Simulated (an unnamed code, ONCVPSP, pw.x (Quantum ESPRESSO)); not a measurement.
What a changed setting does to a pw.x run (sc B)

Potential: optimised norm-conserving Vanderbilt (ONCV), ONCVPSP 4.0.1.1 (patched build), LDA (Perdew-Wang 92); core [He], reference 2s2 2p1; waves: 2s: rc 1.20 bohr, ncon 5, nbas 9, qcut 5.2 1/bohr, 2 projectors, debl 1.3 Ha; 2p: rc 1.95 bohr, ncon 5, nbas 9, qcut 5 1/bohr, 2 projectors, debl 0.8 Ha; local part: polynomial inside 1.20 bohr (lpopt 4, dvloc0 0 Ha); core correction: Teter function, parameters optimised by the program.

The reference run (k-mesh 17³, cutoffs 80/320 Ry, Fermi–Dirac 0.01 Ry, mixing_beta 0.4, conv_thr 1e-9, no spin) gives -2.73 GPa at 6.519 Å³/atom, where all-electron LAPW gives -1.14 GPa. This run, with its own iteration cap, changes tot_charge to -2, a wrong or extreme entry chosen on purpose.

```
&control
  calculation='scf', prefix='x', pseudo_dir='./', outdir='./tmp', tstress=.true., disk_io='none'
/
&system
  ibrav=0, nat=1, ntyp=1, ecutwfc=80, ecutrho=320, nbnd=8,
  occupations='smearing', smearing='fd', degauss=0.01, tot_charge=-2
/
&electrons
  conv_thr=1e-09, mixing_beta=0.4, electron_maxstep=70
/
ATOMIC_SPECIES
B 1.0 B.UPF
CELL_PARAMETERS angstrom
  1.86807221 0.00000000 0.00000000
  0.00000000 1.86807221 0.00000000
  0.00000000 0.00000000 1.86807221
ATOMIC_POSITIONS crystal
B 0.0000 0.0000 0.0000
K_POINTS automatic
17 17 17 0 0 0
```

```bash
pw.x < B.scf.in > B.scf.out
```

Q: How does the run end?

A: It converges in 8 iterations; the free energy moves by +29.06 eV/atom and the pressure by +836.38 GPa. The cell is charged against a uniform background, so energy and pressure depend on the zero of the potential and are not those of the crystal.

```
Message from routine setup:
     using ibrav=0 with symmetry is DISCOURAGED, use correct ibrav instead
     lattice parameter (alat)  =       3.5301  a.u.
     unit-cell volume          =      43.9924 (a.u.)^3
     number of electrons       =         5.00
     number of Kohn-Sham states=            8
     kinetic-energy cutoff     =      80.0000  Ry
     charge density cutoff     =     320.0000  Ry
     scf convergence threshold =      1.0E-09
     Exchange-correlation= SLA  PW   NOGX NOGC
     number of k points=   165  Fermi-Dirac smearing, width (Ry)=  0.0100
     iteration #  1     ecut=    80.00 Ry     beta= 0.40
     total energy              =      -6.32541075 Ry
     estimated scf accuracy    <       0.03375852 Ry
     iteration #  2     ecut=    80.00 Ry     beta= 0.40
     total energy              =      -6.32288145 Ry
     estimated scf accuracy    <       0.00718554 Ry
     iteration #  3     ecut=    80.00 Ry     beta= 0.40
     total energy              =      -6.32370816 Ry
     estimated scf accuracy    <       0.00004274 Ry
     [... 2 iterations left out ...]
     iteration #  6     ecut=    80.00 Ry     beta= 0.40
     total energy              =      -6.32371448 Ry
     estimated scf accuracy    <       0.00000002 Ry
     iteration #  7     ecut=    80.00 Ry     beta= 0.40
     total energy              =      -6.32371448 Ry
     estimated scf accuracy    <          1.9E-09 Ry
     iteration #  8     ecut=    80.00 Ry     beta= 0.40
     the Fermi energy is    18.0770 ev
!    total energy              =      -6.32371448 Ry
     estimated scf accuracy    <          8.1E-12 Ry
     smearing contrib. (-TS)   =      -0.00119068 Ry
     The total energy is F=E-TS. E is the sum of the following terms:
     one-electron contribution =       8.00714448 Ry
     hartree contribution      =       0.24914254 Ry
     xc contribution           =      -7.34520474 Ry
     ewald contribution        =      -7.23360608 Ry
     convergence has been achieved in   8 iterations
          total   stress  (Ry/bohr**3)                   (kbar)     P=     8336.47
     Message from routine punch:
     Nothing written, as per user request (disk_io='none')
```

The run took about 14 s on one core of a shared host (Neoverse-N1, 64 threads, 124 GiB, load 52).

Quantum ESPRESSO was version 7.5.
